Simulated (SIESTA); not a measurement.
A calculation with SIESTA 5.4.2 of ReSe2 (ASE script, Cartesian positions):

File run.py:

```python
from ase.io import read
from ase.calculators.siesta import Siesta
from ase.units import Ry, GPa

atoms = read("ReSe2.xyz")

fdf = {
    'SCFMustConverge': False,
    'DM.InitSpin': ['  1   0.000', '  2   0.000', '  3   0.000'],
    'OccupationFunction': 'FD',
    'ElectronicTemperature': '0.05 eV',
    'MaxSCFIterations': '120',
    'SCF.Mixer.Method': 'Pulay',
    'SCF.Mixer.Weight': '0.25',
    'SCF.Mixer.History': '8',
    'SCF.DM.Tolerance': '5.0e-05',
    'SCF.H.Tolerance': '1.0e-03 eV',
    'WriteForces': 'true',
    'Charge.Mulliken': 'end',
    'Charge.Hirshfeld': 'end',
    'Charge.Voronoi': 'end',
    'SaveRho': 'true',
    'SaveElectrostaticPotential': 'true',
}
calc = Siesta(
    label="ReSe2",
    command="siesta < PREFIX.fdf > PREFIX.out",
    pseudo_path="pseudos",
    pseudo_qualifier="",
    xc=('GGA', 'PBEsol'),
    basis_set="DZP",
    mesh_cutoff=800 * Ry,
    energy_shift=0.002 * Ry,
    kpts=[6, 6, 5],
    spin="collinear",
    fdf_arguments=fdf,
)
atoms.calc = calc

print(f"energy = {atoms.get_potential_energy():.6f} eV")
free = atoms.get_potential_energy(force_consistent=True)
print(f"free energy = {free:.6f} eV")
print("forces (eV/A):")
print(atoms.get_forces(apply_constraint=False).round(6))
print("stress (GPa, Voigt order, tension positive):", (atoms.get_stress() / GPa).round(4))
```

Contents of ReSe2.xyz:

```xyz
3
Lattice="3.2865041900 -2.0146924400 0.0000000000 3.2865041900 2.0146924400 0.0000000000 -0.0032356000 0.0000000000 4.6346600900" Properties=species:S:1:pos:R:3 pbc="T T T"
Re     0.0000000000      0.0000000000      0.0000000000
Se     4.5206376998      0.0000000000      1.3389533000
Se     2.0491350802      0.0000000000      3.2957067900
```

Potentials or basis: PseudoDojo 0.4 standard (PBEsol files), DZP (energy shift 0.002 Ry).

Command:

```sh
$ python run.py
```

The cell comes from a database or a generator and needn't be the stable form of this composition.

Q: Write the same calculation in another form: native input, structure typed inline.

A: As run:

The input ReSe2.fdf:

```
SystemName                      ReSe2
SystemLabel                     ReSe2
NumberOfSpecies                 2
NumberOfAtoms                   3
%block ChemicalSpeciesLabel
  1  75 Re
  2  34 Se
%endblock ChemicalSpeciesLabel

LatticeConstant                 1.0 Ang
%block LatticeVectors
     3.2865041900    -2.0146924400     0.0000000000
     3.2865041900     2.0146924400     0.0000000000
    -0.0032356000     0.0000000000     4.6346600900
%endblock LatticeVectors
AtomicCoordinatesFormat         Ang
%block AtomicCoordinatesAndAtomicSpecies
     0.0000000000     0.0000000000     0.0000000000  1
     4.5206376998     0.0000000000     1.3389533000  2
     2.0491350802     0.0000000000     3.2957067900  2
%endblock AtomicCoordinatesAndAtomicSpecies

%block kgrid.MonkhorstPack
    6   0   0  0.0
    0   6   0  0.0
    0   0   5  0.0
%endblock kgrid.MonkhorstPack
XC.Functional                   GGA
XC.Authors                      PBEsol
PAO.BasisSize                   DZP
PAO.EnergyShift                 0.002 Ry
Mesh.Cutoff                     800 Ry
Spin                            polarized
%block DM.InitSpin
    1   0.000
    2   0.000
    3   0.000
%endblock DM.InitSpin
OccupationFunction              FD
ElectronicTemperature           0.05 eV
MaxSCFIterations                120
SCF.MustConverge                false
SCF.Mixer.Method                Pulay
SCF.Mixer.Weight                0.25
SCF.Mixer.History               8
SCF.DM.Tolerance                5.0e-05
SCF.H.Tolerance                 1.0e-03 eV
WriteForces                     true
Charge.Mulliken                 end
```

Potentials or basis: PseudoDojo 0.4 standard (PBEsol files), DZP (energy shift 0.002 Ry).

Command:

```console
$ siesta ReSe2.fdf > ReSe2.out 2>&1
```

Both were run:

|  | ASE script, Cartesian positions | native input, structure typed inline |
| --- | --- | --- |
| Pressure | -2.8 GPa | -2.8 GPa |
| Largest force | 1.538 eV/Å | 1.538 eV/Å |
| Band gap on the k mesh | none (metal or under the smearing width) | none (metal or under the smearing width) |
| Net moment | 0.00 μB per cell | 0.00 μB per cell |

Keys that steer only the numerical path or the files written may differ.

Caveat: semicore shells carry a single zeta, which can move pressures by several GPa and volumes by a few percent; the basis of atomic orbitals isn't converged, which shifts pressures, moduli and gaps; forces of over 1 eV/Å show positions far from the minimum, so gaps and moduli don't describe the material at rest.

Run times: of two timed runs behind this (PBEsol single point; inputs of 3 atoms), the shorter needed 88 s of wall time and the longer 92 s, on one thread of Arm Neoverse V1. The hosts were shared, so the times are rough.
